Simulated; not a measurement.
**WS2 with iodine replacing S — gradients around a point defect**

Defect: iodine replacing S, cell charge +1, 54 atoms; a supercell of WS2 (space group P6_3/mmc) built from a structure deposited in the COD, with the ions relaxed around the defect (PBE).

```cif
data_structure
_symmetry_space_group_name_H-M 'P 1'
_symmetry_Int_Tables_number 1
_cell_length_a 9.5400
_cell_length_b 9.5400
_cell_length_c 12.5000
_cell_angle_alpha 90.000
_cell_angle_beta 90.000
_cell_angle_gamma 120.000
_cell_volume 985.23
loop_
_atom_site_label
_atom_site_type_symbol
_atom_site_fract_x
_atom_site_fract_y
_atom_site_fract_z
_atom_site_occupancy
W1 W 0.11111 0.22222 0.24816 1
W2 W 0.11073 0.55581 0.24793 1
W3 W 0.11073 0.88825 0.24793 1
W4 W 0.44508 0.22260 0.24793 1
W5 W 0.44508 0.55581 0.24793 1
W6 W 0.44444 0.88889 0.24823 1
W7 W 0.77752 0.22260 0.24793 1
W8 W 0.77778 0.55556 0.24836 1
W9 W 0.77752 0.88825 0.24793 1
W10 W 0.22498 0.10835 0.75207 1
W11 W 0.22498 0.44997 0.75207 1
W12 W 0.22279 0.77806 0.75433 1
W13 W 0.55527 0.11054 0.75433 1
W14 W 0.55501 0.44417 0.75348 1
W15 W 0.55527 0.77806 0.75433 1
W16 W 0.88336 0.10835 0.75207 1
W17 W 0.88916 0.44417 0.75348 1
W18 W 0.88916 0.77832 0.75348 1
I19 I 0.11111 0.22222 0.59340 1
S20 S 0.11099 0.55954 0.62770 1
S21 S 0.11099 0.88478 0.62770 1
S22 S 0.44856 0.22235 0.62770 1
S23 S 0.44856 0.55954 0.62770 1
S24 S 0.44444 0.88889 0.62837 1
S25 S 0.77379 0.22235 0.62770 1
S26 S 0.77778 0.55556 0.62813 1
S27 S 0.77379 0.88478 0.62770 1
S28 S 0.22218 0.11115 0.12276 1
S29 S 0.22218 0.44436 0.12276 1
S30 S 0.22231 0.77782 0.12258 1
S31 S 0.55551 0.11102 0.12258 1
S32 S 0.55591 0.44462 0.12255 1
S33 S 0.55551 0.77782 0.12258 1
S34 S 0.88897 0.11115 0.12276 1
S35 S 0.88871 0.44462 0.12255 1
S36 S 0.88871 0.77742 0.12255 1
S37 S 0.11111 0.22222 0.87247 1
S38 S 0.11160 0.55512 0.87936 1
S39 S 0.11160 0.88981 0.87936 1
S40 S 0.44352 0.22173 0.87936 1
S41 S 0.44352 0.55512 0.87936 1
S42 S 0.44444 0.88889 0.88049 1
S43 S 0.77821 0.22173 0.87936 1
S44 S 0.77778 0.55556 0.87881 1
S45 S 0.77821 0.88981 0.87936 1
S46 S 0.22306 0.11028 0.37268 1
S47 S 0.22306 0.44611 0.37268 1
S48 S 0.22210 0.77772 0.37364 1
S49 S 0.55562 0.11124 0.37364 1
S50 S 0.55573 0.44453 0.37379 1
S51 S 0.55562 0.77772 0.37364 1
S52 S 0.88722 0.11028 0.37268 1
S53 S 0.88880 0.44453 0.37379 1
S54 S 0.88880 0.77760 0.37379 1
```

Atoms are numbered from 1 in the order listed; like atoms form one site, named after its first atom.

The defect sits at fractional position (0.1111, 0.2222, 0.5934).

Computed with an electronic-structure code: DFT, r2SCAN, plane waves and PAW, scalar-relativistic, 500 eV cutoff, Γ-centred 3×3×2 k-points, Fermi–Dirac smearing 0.01 eV, cell charge +1.

V_zz is the principal component of the electric field gradient with the largest magnitude, η = (V_xx − V_yy)/V_zz and C_Q = eQV_zz/h.

Moments used: Q(127I) = -688.2 mb; Q(33S) = -69.40 mb. A dash for C_Q marks nuclei without such a moment.

The last gradient column comes from a run on the pure host: its own cell of 6 atoms at the same lattice, r2SCAN, 12×12×3 k-points, ions relaxed with PBE. Small differences can come from the two k-meshes. The host run has forces up to 0.2 eV/Å, so its positions are off equilibrium and its gradients hang on them.

(1) List the sites by distance from the defect with their parameters.

## Answers

(1) The run is not spin-polarised.

```csv
site,atoms alike,distance (Å),V_zz (10²¹ V/m²),η,C_Q (MHz),V_zz (η) in the pure host
I,1,0.00,10.12,0.00,-168,S -4.63 (0.00)
W10,3,2.73,-19.11,0.64,–,-17.44 (0.00)
S20,6,3.25,-4.71,0.12,7.91,-4.63 (0.00)
S46,3,3.32,-4.18,0.05,7.01,-4.63 (0.00)
S37,1,3.49,-4.75,0.00,7.97,-4.63 (0.00)
W14,3,4.18,-17.96,0.00,–,-17.44 (0.00)
W1,1,4.32,-17.05,0.00,–,-17.44 (0.00)
S50,3,4.59,-4.52,0.04,7.58,-4.63 (0.00)
S38,6,4.78,-4.79,0.29,8.04,-4.63 (0.00)
W6,1,7.00,-17.54,0.00,–,-17.44 (0.00)
S30,3,7.63,-4.58,0.03,7.68,-4.63 (0.00)
```

The nearest sites are listed, then the nearest (where missing) and the farthest of each element: 11 of 21 sites, with |V_zz| up to 17.88 on the others.

Against the pure host, among the host's own atoms, the gradient tensor moves most on W10 at 2.73 Å, by 16.54 along its most changed direction (V_zz from -17.44 to -19.11); on S30, the farthest listed (7.63 Å), it moves by 0.10.

The impurity has 3 W at 2.73 Å.

The defect repeats with the cell of 54 atoms, so it feels its images. W6 and S30 lie about as near to a second image as to the first, so V_zz and η there (zeros too) aren't those beside a lone defect. The relaxation keeps the site symmetry 3m of the start, so the impurity can move only along its axis; a start off the site could end lower. A uniform background compensates the cell's charge. Without spin–orbit coupling the gradients at and beside I and W can be off by some per cent, at some sites by more. With these PAW files V_zz is typically within 2 to 3 % of all-electron values, but misses above 10 % occur on I. At these positions the forces reach 0.3 eV/Å with r2SCAN.

The run took 2.9 min of wall time (11 min of CPU time) and 5.7 GiB at its peak, on 4 threads of Arm Neoverse V2 (aarch64; 8 cores open to the job, memory cap 8.0 GiB, no GPU), a shared host with a load of 0.8 a core.
